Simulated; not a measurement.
A 10-atom cell of BaCaTi2O6 built on tetragonal BaTiO3 (relaxed group Pmm2), relaxed with r2SCAN. It is orthorhombic, Pmm2 (No. 25); a = 3.888 Å, b = 7.772 Å, c = 4.100 Å in the conventional setting, 12.39 Å³ an atom. Ca has 8 O at 2.44–2.71 Å; Ti has 6 O at 1.80–2.30 Å; O has 2 Ti at 1.96 Å and 1 Ca at 2.44 Å and 2 Ba at 2.77–2.99 Å; O has 2 Ti at 1.91 Å and 2 Ca at 2.44 Å; O has 2 Ti at 1.80–2.30 Å and 2 Ca at 2.71 Å and 2 Ba at 2.84 Å; Ba has 12 O at 2.77–2.99 Å; O has 2 Ti at 2.01 Å and 4 Ba at 2.77–2.88 Å.

```
CELL_PARAMETERS angstrom
3.88770 0.00000 0.00000
0.00000 7.77216 0.00000
0.00000 0.00000 4.09987
ATOMIC_POSITIONS crystal
Ca 0.50000 0.00000 0.33784
Ti 0.00000 0.75773 0.89618
O 0.50000 0.75970 0.95392
O 0.00000 0.00000 0.97737
O 0.00000 0.76619 0.45657
Ba 0.50000 0.50000 0.41647
Ti 0.00000 0.24227 0.89618
O 0.50000 0.24030 0.95392
O 0.00000 0.50000 0.93498
O 0.00000 0.23381 0.45657
```

3 runs of a PAW code on this cell differ in the functional (and in the settings that go with it). Levels are in eV from each run's valence top; v1 is the last filled band, c1 the first empty one.

Run A, mean stress 0.0 GPa (compression positive):

| point | v2 | v1 | c1 | c2 |
| --- | --- | --- | --- | --- |
| Γ | -0.62 | -0.60 | 2.44 | 3.24 |
| X | -1.15 | -0.05 | 3.33 | 4.12 |
| S | -0.66 | -0.54 | 3.40 | 3.50 |

Run B, mean stress -1.7 GPa (compression positive):

| point | v2 | v1 | c1 | c2 |
| --- | --- | --- | --- | --- |
| Γ | -0.62 | -0.61 | 3.55 | 4.37 |
| X | -1.21 | -0.05 | 4.48 | 5.43 |
| S | -0.70 | -0.57 | 4.56 | 4.68 |

Run C, mean stress +3.6 GPa (compression positive):

| point | v2 | v1 | c1 | c2 |
| --- | --- | --- | --- | --- |
| Γ | -0.60 | -0.59 | 2.06 | 2.87 |
| X | -1.10 | -0.05 | 2.97 | 3.76 |
| S | -0.65 | -0.54 | 3.04 | 3.15 |

Q: Match the runs to PBE, r2SCAN, HSE06.

A: A is r2SCAN, B is HSE06, C is PBE. In order of the gap: PBE 2.06, r2SCAN 2.44, HSE06 3.55 eV. The stress vanishes for r2SCAN, which relaxed the cell.

All values are calculated for a non-magnetic cell, which may be hypothetical.

Spin-orbit coupling is left out.

The stress of a hybrid is loosely converged in these runs.

The meshes of the hybrids are coarse, so their gaps aren't converged to the digits shown.

Wall-clock times with 10 atoms in the input: PBE band structure, 28 s on 2 threads; r2SCAN single point, 35 s on 2 threads; HSE06 single point, 83 s on one NVIDIA H100 GPU, with 2 threads; r2SCAN relaxation, 4.5 min on 2 threads; PBE relaxation, 5.9 min on 2 threads. They ran on 2 threads of AMD EPYC 7R13 (Zen 3), plus one NVIDIA H100 GPU for one of the runs. Launch command of the longest: `dft run input.yaml --threads 2 --pin off --max-ram 29491MiB --backend cpu --events-out ev --progress --plain --runs-dir out`. Each time covers all that its run computed. The hosts were shared, so the times are rough. The program was a development build.
